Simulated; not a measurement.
A relaxed cell of Ca2GeN2 is given with its symmetry left out. The cell was found from a structure generator's guess, not taken from experiment.

Level of theory: DFT PBE, scalar-relativistic, plane waves, PAW. Cutoff 420 eV, Γ-centred mesh, Gaussian smearing, no spin polarisation.

```
Ca Ge N
1.0
     3.08980   -3.87229    0.00000
     3.08980    3.87229    0.00000
     0.00000    0.00000    3.53443
Ca Ge N
2 1 2
Direct
  0.80432 0.19568 0.00000
  0.19568 0.80432 0.00000
  0.50000 0.50000 0.50000
  0.00000 0.50000 0.50000
  0.50000 0.00000 0.50000
```

The zero of energy is the elements' standard structures at the same level (N₂ as a molecule); no fitted shifts are applied.

Question: Find its symmetry and describe it.

Answer: Cmmm (No. 65). Conventional cell: a = 6.180 Å, b = 7.745 Å, c = 3.534 Å. Ca is surrounded by 4 N at 2.38 Å and 2 Ge at 2.95 Å; Ge has 4 N at 2.48 Å and 4 Ca at 2.95 Å; N has 4 Ca at 2.38 Å and 2 Ge at 2.48 Å.

Question: What is its formation energy per atom?

Answer: −0.04 eV/atom.

Question: Is it a metal?

Answer: Yes, bands cross the Fermi level on the 8×8×10 mesh.

The last run used an 8×8×10 mesh (in the run's order of axes) for its 5-atom cell and Gaussian smearing of 0.10 eV. A structure relaxed within its symmetry needn't be a true minimum. Another cell of Ca2GeN2 relaxed alike, in P-3m1, lies 230 meV/atom lower, so this cell isn't the stable form at this level.

Wall time of the runs with 5 atoms in the input, where recorded: PBE single point, 4.4 s; PBE cell relaxation (4 runs), 22 to 92 s each. They ran on one thread of AMD EPYC 7R43 (Zen 3). The times give a sense of scale, and aren't a controlled comparison. The hosts were shared, so the times are rough. The program was a development build.
